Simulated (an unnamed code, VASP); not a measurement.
**VB31N32 (vanadium_B): VASP beside the unnamed code**

Wanted: the spread between two codes on one cell, functional and k mesh. The cell is taken from a series of runs on this material, whose earlier steps may have relaxed, scaled, displaced or heated it; both programs get it as it stands.

Method: plane waves, with VASP 6.6.1 beside it; HSE06, in the unnamed code.

In doubt: where a d or f shell is part filled, a hybrid can land on a higher state (step 2), so the values of those runs are not to be relied on.

## 1. The starting structure

The cell holds 64 atoms: 31 B, 32 N and 1 V. Cell: a = 7.249 Å, b = 7.249 Å, c = 7.249 Å, α = 90.0°, β = 90.0°, γ = 90.0°. It derives from BN (BN (F-43m)). Nearest the centre at fractional (0.500, 0.500, 0.500): V64 at 0.00 Å, N46 at 1.82 Å, N56 at 1.82 Å, N35 at 1.82 Å, N53 at 1.82 Å, B16 at 2.61 Å, B29 at 2.61 Å, B26 at 2.61 Å.

As a file:

```cif
data_structure
_symmetry_space_group_name_H-M 'P 1'
_symmetry_Int_Tables_number 1
_cell_length_a 7.2493
_cell_length_b 7.2493
_cell_length_c 7.2493
_cell_angle_alpha 90.000
_cell_angle_beta 90.000
_cell_angle_gamma 90.000
_cell_volume 380.97
loop_
_atom_site_label
_atom_site_type_symbol
_atom_site_fract_x
_atom_site_fract_y
_atom_site_fract_z
_atom_site_occupancy
B1 B 0.00020 0.99957 0.99994 1
B2 B 0.99930 0.24886 0.24923 1
B3 B 0.24949 0.99867 0.24923 1
B4 B 0.24949 0.24886 0.99904 1
B5 B 0.00020 0.99957 0.49994 1
B6 B 0.00110 0.24886 0.75065 1
B7 B 0.24949 0.00047 0.75065 1
B8 B 0.24517 0.24454 0.49736 1
B9 B 0.00020 0.49957 0.99994 1
B10 B 0.00110 0.75028 0.24922 1
B11 B 0.24517 0.49700 0.24491 1
B12 B 0.24949 0.75029 0.00083 1
B13 B 0.00020 0.49957 0.49994 1
B14 B 0.99930 0.75028 0.75065 1
B15 B 0.24518 0.50215 0.75496 1
B16 B 0.24517 0.75460 0.50251 1
B17 B 0.50020 0.99957 0.99994 1
B18 B 0.49762 0.24455 0.24491 1
B19 B 0.75091 0.00047 0.24922 1
B20 B 0.75091 0.24886 0.00083 1
B21 B 0.50020 0.99957 0.49994 1
B22 B 0.50278 0.24455 0.75496 1
B23 B 0.75091 0.99867 0.75065 1
B24 B 0.75523 0.24455 0.50251 1
B25 B 0.50020 0.49957 0.99994 1
B26 B 0.50278 0.75460 0.24491 1
B27 B 0.75523 0.50215 0.24491 1
B28 B 0.75091 0.75028 0.99904 1
B29 B 0.49762 0.75460 0.75496 1
B30 B 0.75522 0.49700 0.75496 1
B31 B 0.75523 0.75460 0.49736 1
N32 N 0.12191 0.12128 0.37451 1
N33 N 0.12191 0.37415 0.12165 1
N34 N 0.37477 0.12128 0.12165 1
N35 N 0.35534 0.35471 0.35507 1
N36 N 0.12515 0.12453 0.87498 1
N37 N 0.12485 0.37472 0.62479 1
N38 N 0.37535 0.12422 0.62479 1
N39 N 0.37535 0.37472 0.87529 1
N40 N 0.12485 0.62443 0.37508 1
N41 N 0.12515 0.87462 0.12489 1
N42 N 0.37535 0.62442 0.12459 1
N43 N 0.37535 0.87492 0.37508 1
N44 N 0.12191 0.62500 0.87823 1
N45 N 0.12191 0.87786 0.62536 1
N46 N 0.35534 0.64443 0.64480 1
N47 N 0.37477 0.87786 0.87823 1
N48 N 0.62505 0.12422 0.37508 1
N49 N 0.62505 0.37472 0.12459 1
N50 N 0.87525 0.12453 0.12489 1
N51 N 0.87555 0.37472 0.37508 1
N52 N 0.62562 0.12128 0.87823 1
N53 N 0.64506 0.35471 0.64480 1
N54 N 0.87849 0.12128 0.62536 1
N55 N 0.87849 0.37415 0.87823 1
N56 N 0.64506 0.64443 0.35507 1
N57 N 0.62562 0.87786 0.12165 1
N58 N 0.87849 0.62500 0.12165 1
N59 N 0.87849 0.87786 0.37451 1
N60 N 0.62505 0.62443 0.87529 1
N61 N 0.62505 0.87492 0.62479 1
N62 N 0.87555 0.62442 0.62479 1
N63 N 0.87525 0.87462 0.87498 1
V64 V 0.50020 0.49957 0.49994 1
```

## 2. The unnamed code: single point, HSE06

The unnamed code runs on its default PAW (the set named soft_2) files.

With cell and atoms fixed, the geometry can't cause a difference; cores, projectors, grids and the points listed under the comparison can.

Input file input.yaml:

```yaml
crystal:
  lattice:
    - [7.24933471, 0.0, 0.0]
    - [0.0, 0.0, -7.24933471]
    - [0.0, 7.24933471, 0.0]
  atoms:
    - { symbol: B, position: [0.00019952, -0.00042849, -6.196e-05] }
    - { symbol: B, position: [-0.00069721, 0.24885946, 0.24922512] }
    - { symbol: B, position: [0.24948679, -0.00132573, 0.24922551] }
    - { symbol: B, position: [0.24948624, 0.248859, -0.0009582] }
    - { symbol: "N", position: [0.12190743, 0.1212791, 0.37451252] }
    - { symbol: "N", position: [0.12190695, 0.37414731, 0.12164533] }
    - { symbol: "N", position: [0.37477471, 0.12127914, 0.12164606] }
    - { symbol: "N", position: [0.35533511, 0.35470764, 0.35507393] }
    - { symbol: B, position: [0.00019933, -0.00042799, 0.49993751] }
    - { symbol: B, position: [0.00109582, 0.24885885, 0.75065053] }
    - { symbol: B, position: [0.24948658, 0.0004679, 0.7506494] }
    - { symbol: B, position: [0.2451744, 0.24454488, 0.49736176] }
    - { symbol: "N", position: [0.12515361, 0.12452561, 0.87498347] }
    - { symbol: "N", position: [0.12484877, 0.37471737, 0.62479148] }
    - { symbol: "N", position: [0.37534614, 0.12421862, 0.62479088] }
    - { symbol: "N", position: [0.37534585, 0.37471739, 0.87529088] }
    - { symbol: B, position: [0.00019945, 0.49957184, -6.282e-05] }
    - { symbol: B, position: [0.00109656, 0.75028488, 0.2492249] }
    - { symbol: B, position: [0.2451743, 0.49699538, 0.24491123] }
    - { symbol: B, position: [0.24948621, 0.75028512, 0.0008345] }
    - { symbol: "N", position: [0.12484771, 0.62442512, 0.37508446] }
    - { symbol: "N", position: [0.12515417, 0.8746171, 0.12489219] }
    - { symbol: "N", position: [0.37534611, 0.62442474, 0.1245852] }
    - { symbol: "N", position: [0.37534639, 0.87492223, 0.37508477] }
    - { symbol: B, position: [0.00020067, 0.49957131, 0.49993832] }
    - { symbol: B, position: [-0.00069642, 0.7502838, 0.75064992] }
    - { symbol: B, position: [0.24517508, 0.50214657, 0.75496382] }
    - { symbol: B, position: [0.24517428, 0.75459632, 0.50251405] }
    - { symbol: "N", position: [0.12190754, 0.62499597, 0.87823008] }
    - { symbol: "N", position: [0.12190707, 0.87786374, 0.6253615] }
    - { symbol: "N", position: [0.35533616, 0.64443475, 0.64480383] }
    - { symbol: "N", position: [0.37477444, 0.87786393, 0.87823006] }
    - { symbol: B, position: [0.50019897, -0.0004278, -6.28e-05] }
    - { symbol: B, position: [0.497623, 0.24454622, 0.24491279] }
    - { symbol: B, position: [0.75091134, 0.0004676, 0.24922457] }
    - { symbol: B, position: [0.75091256, 0.24885803, 0.00083373] }
    - { symbol: "N", position: [0.62505295, 0.12421878, 0.37508399] }
    - { symbol: "N", position: [0.62505354, 0.37471706, 0.12458578] }
    - { symbol: "N", position: [0.87524529, 0.12452552, 0.12489186] }
    - { symbol: "N", position: [0.8755527, 0.374718, 0.37508439] }
    - { symbol: B, position: [0.50019997, -0.00042933, 0.49993837] }
    - { symbol: B, position: [0.50277502, 0.24454749, 0.75496257] }
    - { symbol: B, position: [0.75091225, -0.00132507, 0.75065016] }
    - { symbol: B, position: [0.75522502, 0.24454651, 0.50251312] }
    - { symbol: "N", position: [0.62562323, 0.12127973, 0.87822904] }
    - { symbol: "N", position: [0.64506169, 0.35470922, 0.6448007] }
    - { symbol: "N", position: [0.87849122, 0.12127982, 0.62536161] }
    - { symbol: "N", position: [0.87849092, 0.37414772, 0.8782294] }
    - { symbol: B, position: [0.5001998, 0.49957082, -6.224e-05] }
    - { symbol: B, position: [0.50277575, 0.75459554, 0.24491215] }
    - { symbol: B, position: [0.75522591, 0.50214713, 0.24491164] }
    - { symbol: B, position: [0.750912, 0.75028458, -0.00095793] }
    - { symbol: "N", position: [0.64506391, 0.64443451, 0.35507326] }
    - { symbol: "N", position: [0.62562328, 0.87786383, 0.12164537] }
    - { symbol: "N", position: [0.87849216, 0.62499681, 0.12164525] }
    - { symbol: "N", position: [0.87849156, 0.87786374, 0.37451196] }
    - { symbol: V, position: [0.50019723, 0.49957347, 0.49993648], spin: 2.0 }
    - { symbol: B, position: [0.49762326, 0.75459623, 0.75496489] }
    - { symbol: B, position: [0.75522443, 0.4969962, 0.75496295] }
    - { symbol: B, position: [0.75522631, 0.75459614, 0.49736155] }
    - { symbol: "N", position: [0.62505311, 0.62442539, 0.87529087] }
    - { symbol: "N", position: [0.62505343, 0.87492209, 0.62479142] }
    - { symbol: "N", position: [0.87555249, 0.62442496, 0.62479089] }
    - { symbol: "N", position: [0.87524572, 0.87461699, 0.87498369] }
  host:
    repeats: [2, 2, 2]
    atoms:
      - { symbol: B, position: [0.0, 0.0, 0.0] }
      - { symbol: B, position: [0.0, 0.5, 0.5] }
      # ... 6 more atoms of the perfect host
basis:
  ecutwfc: 420
  xc_grid: 2
hamiltonian:
  xc: hse06
kpoints:
  mp_grid: { grid: [1, 1, 1] }
magnetization:
  spin_polarized: true
  initial_magnetization: 2
  spin_locking: { lock_magnetization: hard }
scf:
  occupations: { method: fermi_dirac, width: 0.01 }
  max_iter: 60
  n_extra_bands: 16
  lower_state_search: "off"
output:
  forces: true
checkpoint:
  read: "../exc.ground.q0_M2.run"
  write: "../exc0_q0_M2.ground.l0.5.run"
  compress: false
  write_wavefunctions: false
  write_every: 100000
```

Started as:

```bash
dft run input.yaml --threads 4 --pin off --max-ram 11304MiB --backend cpu --events-out ev --progress --plain --runs-dir out
```

What it wrote:

```text
Warning: the atoms were moved onto the symmetric positions of the space group found under crystal.symmetry.tolerance 1.0e-5 (fractional; no operation is sought that the atoms, as they stand in a round, miss by more than twice it, and no atom is moved by as much as it), and the run uses the moved positions. Before a round's move an operation carried an atom to 4.47e-5 Å from where it should land, the largest such dist [...]
[...]
Free energy (F): -20106.257151 eV
Frozen-core exchange: fock
Harris-Foulkes:  -20106.257151 eV  (|F-HF|=7.64e-11)
Internal energy: -20106.257151 eV  (E = F + TS)
E sigma→0 (E₀):  -20106.257151 eV
Fermi energy:    14.095972 (↑ 14.095972, ↓ 13.325956) eV
--- Per-component energies (eV) ---
  E_band       = 299.324075
  E_kinetic    = 6260.618690
  E_local      = -6885.546169  (includes V_loc(G=0)·N_el)
  E_nonlocal   = 1727.884764
  E_hartree    = 2203.294926
  E_xc         = -2503.452222
  E_vxc        = -3087.226887  (∫ρ·V_xc dr)
  E_exx        = -670.739833  (= α·E_x^exact, valence–valence)
  E_paw        = -7571.185702  (= ΣΔE_a)
  E_vpaw       = -781.520798  (= ΣTr[D̂ρ^β])
  E_aug_tail   = 0.003533  (compensation charges beyond the density's cutoff)
  E_ewald      = -12665.856517
  E_core_change = -1.278617  (= ΣΔE_core)
  E_smearing   = -0.000000  (= −TS)
  E_closure    = -0.000005  (closes the sum)
  Σ components = -20106.257151   (vs F -20106.257151, Δ=0.00e0)
--- Forces (eV/Å), atoms counted from 1 ---
  atom   1  B      0.00000000     0.00000000     0.00000000
  atom   2  B      0.02079938     0.00053419    -0.00053419
  atom   3  B      0.00053419     0.00053419    -0.02079938
  atom   4  B      0.00053419     0.02079938    -0.00053419
  atom   5  N     -0.02838676     0.03235186     0.02838676
  atom   6  N     -0.02838676    -0.02838676    -0.03235186
  atom   7  N      0.03235186    -0.02838676     0.02838676
  atom   8  N     -0.09332962    -0.09332962     0.09332962
  atom   9  B      0.00000000     0.00000000    -0.00000000
  atom  10  B     -0.02079938    -0.00053419    -0.00053419
  atom  11  B      0.00053419    -0.00053419     0.02079938
  atom  12  B      0.02709322    -0.17263995    -0.02709322
  atom  13  N     -0.00305439     0.00305439     0.00305439
  atom  14  N      0.02912181    -0.00452125    -0.00452125
  atom  15  N      0.00452125    -0.00452125    -0.02912181
  atom  16  N      0.00452125    -0.02912181    -0.00452125
  atom  17  B      0.00000000     0.00000000     0.00000000
  atom  18  B     -0.02079938     0.00053419     0.00053419
  atom  19  B      0.02709322     0.02709322     0.17263995
  atom  20  B      0.00053419    -0.02079938     0.00053419
  atom  21  N      0.02912181     0.00452125     0.00452125
  atom  22  N     -0.00305439    -0.00305439    -0.00305439
  atom  23  N      0.00452125     0.02912181     0.00452125
  atom  24  N      0.00452125     0.00452125     0.02912181
[...]
atom  57  V      0.00000000    -0.00000000    -0.00000000
  atom  58  B     -0.17263995    -0.02709322     0.02709322
  atom  59  B     -0.02709322    -0.02709322     0.17263995
  atom  60  B     -0.02709322    -0.17263995     0.02709322
  atom  61  N     -0.00452125    -0.02912181     0.00452125
  atom  62  N     -0.00452125    -0.00452125     0.02912181
  atom  63  N     -0.02912181    -0.00452125     0.00452125
  atom  64  N      0.00305439     0.00305439    -0.00305439
  max |Σ_I F_I| component: 6.68e-17 eV/Å
--- Band table (eV) ---
  k-point 0 ↑: bands = ["-55.7645", "-28.3850", "-28.3850", "-28.3850", "-11.3884", "-9.3633", "-9.3633", "-9.3254", "-9.3254", "-9.3254", "-8.9523", "-7.6219", "-7.6219", "-7.6219", "-7.5666", "-7.5666", "-7.5007", "-7.5007", "-7.5007", "-7.3645", "-7.3645", "-7.3645", "-7.1082", "-6.8080", "-6.8080", "-6.8080", "-6.3838", "-5.4189", "-5.4189", "-5.4189", "-5.1237", "-5.1237", "-5.1237", "-4.9672", "-4.9672", "-4.96 [...]
  k-point 0 ↓: bands = ["-53.5701", "-26.0295", "-26.0295", "-26.0295", "-11.3835", "-9.3606", "-9.3606", "-9.3180", "-9.3180", "-9.3180", "-8.9435", "-7.6151", "-7.6151", "-7.6151", "-7.5644", "-7.5644", "-7.4992", "-7.4992", "-7.4992", "-7.3585", "-7.3585", "-7.3585", "-7.1068", "-6.7998", "-6.7998", "-6.7998", "-6.3635", "-5.4176", "-5.4176", "-5.4176", "-5.1238", "-5.1238", "-5.1238", "-4.9575", "-4.9575", "-4.95 [...]
  guard bands above this table: 14 of the run's 150 bands. The solve was not asked for them (output.publish_guard_bands: true or output.eigenvalues: true publishes all)
```

It took 62 s on 4 threads of Arm Neoverse V1, shared host; peak memory 1.2 GiB.

## 3. VASP: single point, HSE06

The same cell, functional, mesh and smearing now go to VASP, with its own data sets.

Lines of VASP's logs that name or quote its potential files are left out.

The run reads the wave functions of an earlier VASP run, which isn't shown here.

Input file INCAR:

```
SYSTEM = VB31N32
PREC = Accurate
ENCUT = 520
EDIFF = 1E-06
NELM = 100
ISMEAR = -1
SIGMA = 0.01
LREAL = Auto
ALGO = Normal
LHFCALC = .TRUE.
AEXX = 0.25
GGA = PE
HFSCREEN = 0.208
LASPH = .TRUE.
NBANDS = 177
ISPIN = 2
MAGMOM = -0 0 0 0 0 0 0 0 0 0 0 0 0 0 0 0 0 0 0 0 0 0 0 0 0 0 0 0 0 0 0 -0 -0 -0 -0.01 -0 -0 -0 -0 -0 -0 -0 -0 -0 -0 -0.01 -0 -0 -0 -0 -0 -0 -0.01 -0 -0 -0.01 -0 -0 -0 -0 -0 -0 -0 1.36
LMAXMIX = 4
PRECFOCK = Fast
LORBIT = 11
LWAVE = .FALSE.
LCHARG = .FALSE.
ISIF = 2
NUPDOWN = 2
```

Input file POSCAR:

```
VB31N32
1.0
    7.2493347136      0.0000000000      0.0000000000
    0.0000000000      0.0000000000     -7.2493347136
    0.0000000000      7.2493347136      0.0000000000
B N V
31 32 1
Direct
    0.0001995246      0.9995715054      0.9999380355
    0.9993027889      0.2488594587      0.2492251190
    0.2494867948      0.9986742687      0.2492255097
    0.2494862434      0.2488589988      0.9990417982
    0.0001993297      0.9995720120      0.4999375141
    0.0010958236      0.2488588543      0.7506505328
    0.2494865837      0.0004678984      0.7506494034
    0.2451744007      0.2445448750      0.4973617622
    0.0001994451      0.4995718421      0.9999371810
    0.0010965599      0.7502848830      0.2492248975
    0.2451742960      0.4969953845      0.2449112267
    0.2494862118      0.7502851244      0.0008345003
    0.0002006652      0.4995713095      0.4999383220
    0.9993035847      0.7502838049      0.7506499249
    0.2451750756      0.5021465701      0.7549638230
    0.2451742752      0.7545963237      0.5025140493
    0.5001989668      0.9995722009      0.9999372018
    0.4976229988      0.2445462247      0.2449127911
    0.7509113381      0.0004675978      0.2492245699
    0.7509125604      0.2488580273      0.0008337285
    0.5001999688      0.9995706691      0.4999383700
    0.5027750189      0.2445474872      0.7549625714
    0.7509122472      0.9986749288      0.7506501557
    0.7552250178      0.2445465086      0.5025131236
    0.5001997957      0.4995708194      0.9999377642
    0.5027757516      0.7545955362      0.2449121499
    0.7552259148      0.5021471268      0.2449116356
    0.7509119970      0.7502845801      0.9990420732
    0.4976232572      0.7545962255      0.7549648928
    0.7552244315      0.4969962004      0.7549629512
    0.7552263134      0.7545961385      0.4973615461
    0.1219074252      0.1212790952      0.3745125216
    0.1219069504      0.3741473124      0.1216453297
    0.3747747055      0.1212791399      0.1216460589
    0.3553351120      0.3547076391      0.3550739278
    0.1251536137      0.1245256107      0.8749834711
    0.1248487722      0.3747173732      0.6247914828
    0.3753461430      0.1242186168      0.6247908761
    0.3753458532      0.3747173942      0.8752908783
    0.1248477076      0.6244251152      0.3750844562
    0.1251541651      0.8746170985      0.1248921904
    0.3753461085      0.6244247386      0.1245852022
    0.3753463887      0.8749222317      0.3750847680
    0.1219075442      0.6249959654      0.8782300810
    0.1219070652      0.8778637387      0.6253614979
    0.3553361560      0.6444347483      0.6448038268
    0.3747744384      0.8778639253      0.8782300632
    0.6250529519      0.1242187769      0.3750839880
    0.6250535351      0.3747170574      0.1245857761
    0.8752452879      0.1245255156      0.1248918606
    0.8755527033      0.3747179951      0.3750843929
    0.6256232319      0.1212797253      0.8782290385
    0.6450616911      0.3547092186      0.6448007043
    0.8784912206      0.1212798230      0.6253616082
    0.8784909175      0.3741477166      0.8782294018
    0.6450639050      0.6444345126      0.3550732556
    0.6256232842      0.8778638270      0.1216453708
    0.8784921614      0.6249968122      0.1216452535
    0.8784915571      0.8778637434      0.3745119586
    0.6250531137      0.6244253931      0.8752908667
    0.6250534332      0.8749220911      0.6247914170
    0.8755524932      0.6244249636      0.6247908933
    0.8752457158      0.8746169934      0.8749836920
    0.5001972268      0.4995734746      0.4999364789
```

Input file KPOINTS:

```
Automatic mesh
0
Gamma
1 1 1
0 0 0
```

PAW data sets: B, N and V_sv (PBE family, release 64).

Started as:

```bash
export OMP_NUM_THREADS=3
mpirun -np 1 vasp_gam
```

What it wrote:

```text
[banner, memory and clock lines left out]
running    1 mpi-ranks, on    1 nodes
[...]
Offloading initialized ...    1 GPUs detected
[...]
LDA part: xc-table for (Slater+PW92), standard interpolation
 found WAVECAR, reading the header
 POSCAR, INCAR and KPOINTS ok, starting setup
[...]
reading WAVECAR
 the WAVECAR file was read successfully
 initial charge from wavefunction
 entering main loop
       N       E                     dE             d eps       ncg     rms          rms(c)
DAV:   1    -0.648150376141E+03   -0.64815E+03   -0.81119E+00   760   0.913E+00    0.449E+00
DAV:   2    -0.648163279509E+03   -0.12903E-01   -0.33229E-01   864   0.185E+00    0.216E+00
DAV:   3    -0.648152730502E+03    0.10549E-01   -0.31473E-02   824   0.443E-01    0.128E+00
DAV:   4    -0.648146931733E+03    0.57988E-02   -0.91083E-03   864   0.321E-01    0.889E-01
[...]
DAV:   9    -0.648145147738E+03    0.99557E-05   -0.58467E-06   784   0.786E-03    0.598E-02
DAV:  10    -0.648145145066E+03    0.26721E-05   -0.16929E-06   544   0.436E-03    0.349E-02
DAV:  11    -0.648145144633E+03    0.43279E-06   -0.74472E-07   472   0.273E-03
   1 F= -.64814514E+03 E0= -.64814514E+03  d E =0.000000E+00  mag=     2.0000
```

OUTCAR, selected parts (step 3):

```text
  FREE ENERGIE OF THE ION-ELECTRON SYSTEM (eV)
  ---------------------------------------------------
  free  energy   TOTEN  =      -648.1451446331 eV

  energy  without entropy=     -648.1451446331  energy(sigma->0) =     -648.14514463

 magnetization (x)
# of ion       s       p       d       tot
------------------------------------------
    1       -0.000  -0.000   0.000  -0.000
    2        0.000  -0.000   0.000   0.000
    3        0.000  -0.000   0.000   0.000
    4        0.000  -0.000   0.000   0.000
    5        0.001  -0.000   0.000   0.001
    6        0.000  -0.000   0.000   0.000
    7        0.000  -0.000   0.000   0.000
    8        0.003   0.006   0.000   0.009
    9        0.001  -0.000   0.000   0.001
   10        0.000  -0.000   0.000   0.000
   11        0.003   0.006   0.000   0.009
   12        0.000  -0.000   0.000   0.000
   13        0.000   0.000   0.000   0.000
[...]
--------------------------------------------------
tot          0.052  -0.004   1.814   1.862

[... 1 further part left out ...]
```

The cell holds one magnetic atom, so no antiferromagnetic order fits into it.

## 4. Differences

Known differences besides the potentials themselves: exact exchange at q = 0 is treated differently, which shows on coarse meshes; VASP keeps PBE cores, the unnamed code makes them for the functional; the cutoff is 420 eV in the unnamed code and 520 eV in VASP (PREC = Accurate, projectors in real space); VASP takes a coarser grid for exact exchange (PRECFOCK = Fast); site moments are counted in spheres of each program's own size. Total energies have different zeros and are not compared.

Both answers:

```
                             quantity  unnamed  VASP  difference
total moment, fixed by the input (μB)    2.00  2.00        0.00
                   moment on V64 (μB)    1.36  1.84       -0.48
```

Forces on 7 of the 64 atoms, those with the largest forces and the largest differences (eV/Å; atoms numbered as in POSCAR):

```csv
atom,"unnamed code x, y, z","VASP x, y, z"
B8,"0.027, -0.173, -0.027","0.029, -0.159, -0.029"
B18,"-0.173, 0.027, -0.027","-0.159, 0.029, -0.029"
B24,"-0.027, 0.173, -0.027","-0.029, 0.159, -0.029"
N35,"-0.093, -0.093, 0.093","-0.126, -0.126, 0.126"
N46,"-0.093, 0.093, -0.093","-0.126, 0.126, -0.126"
N53,"0.093, 0.093, 0.093","0.126, 0.126, 0.126"
N56,"0.093, -0.093, -0.093","0.126, -0.126, -0.126"
```

The forces differ by 9.2 meV/Å r.m.s., which is 16.9 % of the r.m.s. force of 0.054 eV/Å (both taken over all components).

## 5. What came out

* r.m.s. force difference (single point, HSE06): 9.2 meV/Å

**Reading.** The r.m.s. force difference is 9.2 meV/Å (single point, HSE06), within the 12 meV/Å picked in this series as the mark of a large difference. Such differences can come from data sets, numerical settings and the points named under the comparisons, not from the functional's error against experiment.

[Lines on the potential files, build, host, timing and source positions are cut from VASP's logs without a mark.]

[Logs are printed without paths, hosts, clocks, repeated set-up lines and the standing remarks that a program may print on its own settings, such as how far it seeks lower states.]

[Hosts, paths, dates, database ids (printed as entryN), source tags and the programs' standing remarks are cut or masked in the printed files.]

[VASP runs that did not converge can be left out without a line of their own.]
